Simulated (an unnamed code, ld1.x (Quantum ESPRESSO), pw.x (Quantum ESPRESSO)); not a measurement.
## From atom to crystal: TM potential for P (Z = 15)

phosphorus (P), norm-conserving Troullier–Martins (Kleinman–Bylander form), made with ld1.x (Quantum ESPRESSO) 7.5 (PBEsol, scalar-relativistic). Core [Ne], reference 3s2 3p3. Waves: 3p (bound): rc 1.70 bohr; 3d channel at 0.1 Ry: rc 1.85 bohr; 3s (bound): rc 1.65 bohr. Local part: the s channel. Core correction: none.

Crystal test: bcc P in pw.x 7.5, no spin, 15³ k-points, Fermi–Dirac smearing 0.01 Ry, cutoffs 60/240 Ry. The reference is all-electron LAPW (unnamed code) with the same functional, mesh and smearing; V0 and B0 come from Birch–Murnaghan fits to the pressures at five volumes. Errors are pseudo minus all-electron; Δ is the rms difference of the E(V) curves that follow from these fits, minima aligned, over ±6 % about the mean V0. Mesh and smearing are coarse, so the numbers serve the comparison and aren't converged zero-temperature values; the lattice is a test structure that the element need not adopt.

```tsv
V (Å³/atom)	P all-electron (GPa)	P pseudo (GPa)
13.108	4.85	4.81
13.453	1.72	1.67
13.798	-1.04	-1.10
14.143	-3.49	-3.55
14.488	-5.66	-5.73
```

All-electron: a0 = 3.012 Å (V0 = 13.66 Å³/atom), B0 = 108.0 GPa.

Pseudopotential: mean pressure error (GPa): -0.06; a0 (Å): 3.012; a0 error (%): -0.02; B0 error (%): +0.5; Δ (meV/atom): 0.2.

Task: At the middle volume, how do free energy and pressure move when the wave cutoff is lowered (ecutrho kept at four times it)?

Result:

```tsv
cutoff (Ry)	shift of F (meV/atom)	shift of P (GPa)
27	+122.1	-1.29
36	+52.3	-1.98
48	+4.5	-0.49
```

Input at the middle volume:

```
&control
  calculation='scf', prefix='x', pseudo_dir='./', outdir='./tmp', tstress=.true., disk_io='none'
/
&system
  ibrav=0, nat=1, ntyp=1, ecutwfc=60, ecutrho=240, nbnd=9,
  occupations='smearing', smearing='fd', degauss=0.01
/
&electrons
  conv_thr=1e-09, mixing_beta=0.4, electron_maxstep=70
/
ATOMIC_SPECIES
P 1.0 P.UPF
CELL_PARAMETERS angstrom
  -1.51095681 1.51095681 1.51095681
  1.51095681 -1.51095681 1.51095681
  1.51095681 1.51095681 -1.51095681
ATOMIC_POSITIONS crystal
P 0.0000 0.0000 0.0000
K_POINTS automatic
15 15 15 0 0 0
```

```bash
pw.x < P.scf.in > P.scf.out
```

Lines of the output:

```
Message from routine setup:
     using ibrav=0 with symmetry is DISCOURAGED, use correct ibrav instead
     lattice parameter (alat)  =       4.9455  a.u.
     unit-cell volume          =      93.1135 (a.u.)^3
     number of electrons       =         5.00
     number of Kohn-Sham states=            9
     kinetic-energy cutoff     =      60.0000  Ry
     charge density cutoff     =     240.0000  Ry
     scf convergence threshold =      1.0E-09
     Exchange-correlation= PBESOL
     number of k points=   120  Fermi-Dirac smearing, width (Ry)=  0.0100
     iteration #  1     ecut=    60.00 Ry     beta= 0.40
     total energy              =     -13.16539225 Ry
     estimated scf accuracy    <       0.00220138 Ry
     iteration #  2     ecut=    60.00 Ry     beta= 0.40
     total energy              =     -13.16527490 Ry
     estimated scf accuracy    <       0.00065630 Ry
     iteration #  3     ecut=    60.00 Ry     beta= 0.40
     total energy              =     -13.16530846 Ry
     estimated scf accuracy    <       0.00000777 Ry
     iteration #  4     ecut=    60.00 Ry     beta= 0.40
     total energy              =     -13.16530904 Ry
     estimated scf accuracy    <       0.00000002 Ry
     iteration #  5     ecut=    60.00 Ry     beta= 0.40
     the Fermi energy is    11.7722 ev
!    total energy              =     -13.16530906 Ry
     estimated scf accuracy    <          4.8E-10 Ry
     smearing contrib. (-TS)   =      -0.00203388 Ry
     The total energy is F=E-TS. E is the sum of the following terms:
     one-electron contribution =       5.96135952 Ry
     hartree contribution      =       0.18793909 Ry
     xc contribution           =      -3.38062099 Ry
     ewald contribution        =     -15.93195280 Ry
     convergence has been achieved in   5 iterations
          total   stress  (Ry/bohr**3)                   (kbar)     P=      -10.97
     Message from routine punch:
     Nothing written, as per user request (disk_io='none')
```

The run at the middle volume (120 k-points, 5 iterations) took about 4.9 s on one core of a shared host (Neoverse-V2, 32 threads, 247 GiB, load 10).
